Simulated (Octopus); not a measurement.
## TiTe in Octopus: the effect of strain z

Crystal: TiTe.

```xyz
2
Lattice="3.6311 0.0000 0.0000 0.0000 3.6311 0.0000 0.0000 0.0000 3.6311" Properties=species:S:1:pos:R:3 pbc="T T T"
Ti    0.0000    0.0000    0.0000
Te    1.8155    1.8155    1.8155
```

The cell comes from a database or a generator and needn't be the stable form of this composition.

The cell isn't the ideal one: strain along z of 0.

Alike in all runs:

- Program: Octopus 16.4
- Task: single point
- Functional: PBE
- Potentials or basis: sg15 (PBE)
- Grid spacing: 0.134 × 0.134 × 0.137 Å
- k mesh: 5 × 5 × 5
- Occupations: fermi-dirac, width 0.05 eV
- Spin: no spin polarisation
- Eigensolver: rmmdiis
- k-point symmetries used: yes
- ConvRelDens: 1e-06
- ExtraStates: 8
- DerivativesOrder: 8

**Question.** One run gave: pressure -10.9 GPa. Which strain z did it use?
A. 0.03
B. 0.015
C. 0
D. -0.03
E. -0.015

**Answer.** C.

| strain z | grid spacing | pressure (GPa) |
| --- | --- | --- |
| 0 | 0.134 Å | -10.9 |
| -0.03 | 0.134 × 0.134 × 0.130 Å | -9.5 |
| 0.03 | 0.134 × 0.134 × 0.139 Å | -11.9 |
| -0.015 | 0.134 × 0.134 × 0.132 Å | -10.3 |
| 0.015 | 0.134 × 0.134 × 0.137 Å | -11.5 |

Time and hardware: 5 timed runs behind this (PBE single point; inputs of 2 atoms) needed 4.2 to 8 min of wall time each (median 7.2 min), on one thread of Arm Neoverse V1. Launch command: `OMP_NUM_THREADS=1 octopus > out.log`. The hosts were shared, so the times are rough.
